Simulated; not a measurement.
# CuO under changes of volume

One of the cells (12.473 Å³/atom); the others are scaled copies at fixed shape and fractional positions:

```
CELL_PARAMETERS angstrom
3.42205 0.00000 0.00000
0.00000 3.42205 0.00000
0.00000 0.00000 4.26046
ATOMIC_POSITIONS crystal
Cu 0.00000 0.50000 0.00000
Cu 0.50000 0.00000 0.50000
O 0.00000 0.00000 0.25000
O 0.00000 0.00000 0.75000
```

Measurements of this composition are mostly on another form, of space group No. 15.

```yaml
Program: an electronic-structure code
Functional: PBE
Potentials_or_basis: all-electron LAPW, scalar-relativistic
Cutoff: 410 eV (chosen from the basis error)
Basis_error_allowed: 0.001 eV/atom
k_mesh: 8 × 8 × 6
Occupations: fermi-dirac, width 0.05 eV
Spin: no spin polarisation
```

| volume (Å³/atom) | energy over the lowest point (meV/atom) | pressure (GPa) |
| --- | --- | --- |
| 11.725 | 7.27 | 5.3 |
| 11.974 | 1.41 | 2.3 |
| 12.224 | 0.00 | -0.4 |
| 12.473 | 2.54 | -2.8 |
| 12.722 | 8.60 | -4.9 |
| 12.972 | 17.80 | -6.8 |
| 13.221 | ? | ? |

What does the run at 13.221 Å³/atom give?

Energy over the lowest point 29.78 meV/atom; pressure -8.5 GPa.

Worked out: A Birch-Murnaghan fit of order 3 (a polynomial in V^(-2/3)) to the other rows has its minimum at 12.18 Å³/atom with B0 = V·E''(V) = 126 GPa and B' = 4.8 at fixed shape and positions, which overstates the stiffness. It gives 29.74 meV/atom at 13.221 Å³/atom, against the run's 29.78, and -dE/dV = -8.5 GPa, against -8.5.

Energies are extrapolated to zero smearing.

Caveats: the run has no spin polarisation.

Cost: 7 timed runs behind this (PBE single point; inputs of 4 atoms) needed 53 to 67 s of wall time each (median 64 s), on 2 threads of AMD EPYC (Zen 3). Launch command: `dft run input.yaml --threads 2 --pin off --max-ram 6144MiB --backend cpu --events-out ev --progress --plain --runs-dir out`. The hosts were shared, so the times are rough. The program was a development build.
